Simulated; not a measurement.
**Rh2O3: the band gap up the ladder of functionals**

The task here is to estimate one member of a computed series from the others.

Program: an electronic-structure code. PAW datasets, plane waves. Computed at 0 K without zero-point motion; spin polarisation is off.

### The cell

The cell was relaxed beforehand with r2SCAN.

The symmetry is R-3c (No. 167, trigonal); conventional cell a = 5.139 Å, c = 13.878 Å, 10.58 Å³ an atom. Rh has 6 O at 2.03–2.06 Å; O has 4 Rh at 2.03–2.06 Å.

Coordinates:

```cif
data_structure
_symmetry_space_group_name_H-M 'R-3c:H'
_symmetry_Int_Tables_number 167
_cell_length_a 5.1389
_cell_length_b 5.1389
_cell_length_c 13.8783
_cell_angle_alpha 90.000
_cell_angle_beta 90.000
_cell_angle_gamma 120.000
_cell_volume 317.40
loop_
_atom_site_label
_atom_site_type_symbol
_atom_site_symmetry_multiplicity
_atom_site_Wyckoff_symbol
_atom_site_fract_x
_atom_site_fract_y
_atom_site_fract_z
_atom_site_occupancy
Rh1 Rh 12 c 0.66667 0.33333 0.18235 1
O1 O 18 e 0.36681 0.33333 0.08333 1
```

Set-up of the first run:

Contents of input.yaml:

```yaml
crystal:
  lattice:
    - [2.5694516716, 1.4834736142, 4.6261042651]
    - [-2.5694516716, 1.4834736142, 4.6261042651]
    - [0.0, -2.9669472285, 4.6261042651]
  atoms:
    - { symbol: Rh, position: [0.8490209546, 0.8490209546, 0.8490209546] }
    - { symbol: Rh, position: [0.3490209546, 0.3490209546, 0.3490209546] }
    - { symbol: Rh, position: [0.1509790454, 0.1509790454, 0.1509790454] }
    - { symbol: Rh, position: [0.6509790454, 0.6509790454, 0.6509790454] }
    - { symbol: O, position: [0.4501479931, 0.0498520069, 0.75] }
    - { symbol: O, position: [0.0498520069, 0.75, 0.4501479931] }
    - { symbol: O, position: [0.5498520069, 0.9501479931, 0.25] }
    - { symbol: O, position: [0.25, 0.5498520069, 0.9501479931] }
    - { symbol: O, position: [0.9501479931, 0.25, 0.5498520069] }
    - { symbol: O, position: [0.75, 0.4501479931, 0.0498520069] }
kpoints:
  mp_grid: { grid: [6, 6, 6] }
  band_path:
    path:
      - [[0.0, 0.0, 0.0], [0.5, 0.5, 0.5], [0.764778582053, 0.235221417947, 0.5]]
      - [[0.5, -0.235221417947, 0.235221417947], [0.5, 7.887765185761e-17, -2.714083752451e-17], [0.0, 0.0, 0.0], [0.3676107089735, -0.3676107089735, 2.66407525182e-35]]
      - [[0.6323892910265, 8.70763107938e-17, 0.3676107089735], [0.5, 8.70763107938e-17, 0.5], [0.0, 0.0, 0.0]]
    npoints: 10
hamiltonian:
  xc: pbe
scf:
  occupations: { method: fermi_dirac, width: 0.02 }
  n_extra_bands: 6
output:
  forces: true
  stress: true
  eigenvalues: true
  write_density: true
  write_potential: true
  elf: true
  volumetric_format: npy
```

Launch:

```
$ dft run input.yaml --threads 2 --pin off --max-ram 18432MiB --backend cpu --events-out ev --progress --plain --runs-dir out
```

Among the steps run: PBE band path; r2SCAN at the same geometry; HSE06; PBE+SOC; PBE0 at the same geometry.

One of the session's tables, all rows but one given; the rest of the session is left out.

```
  level  gap (eV)
    PBE      0.61
 r2SCAN      0.98
  HSE06      2.53
PBE+SOC         ?
   PBE0      3.31
```

Q: Estimate the row for PBE+SOC from the others.

As computed: gap (eV): 0.62. In the column «gap (eV)» it lies between PBE (0.61) and r2SCAN (0.98).

Meshes: PBE 6×6×6, r2SCAN 6×6×6, HSE06 4×4×4, PBE+SOC 6×6×6, PBE0 4×4×4

PBE gives the least gap, 0.61 eV, and PBE0 the largest, 3.31 eV. PBE reaches 24 % of the HSE06 value, and r2SCAN 39 %. PBE0 lies 0.78 eV above HSE06, which differs from it by screening the long-range exchange.

To keep in mind: Warnings in the runs' records: stress exchange threshold loose, stress scf threshold loose.

Timing: 5 timed runs behind this (inputs of 10 atoms) needed 5.8 to 95 s of wall time each (median 9.9 s), on 2 threads of AMD EPYC 7R13 (Zen 3), plus one NVIDIA H100 GPU for 3 of the runs. Of these: PBE band structure, 8.7 s on 2 threads; r2SCAN single point, 9.9 s on 2 threads; HSE06 single point, 43 s on one NVIDIA H100 GPU, with 2 threads; PBE0 single point, 95 s on one NVIDIA H100 GPU, with 2 threads. Each time covers all that its run computed. The hosts were shared, and the program was a development build.
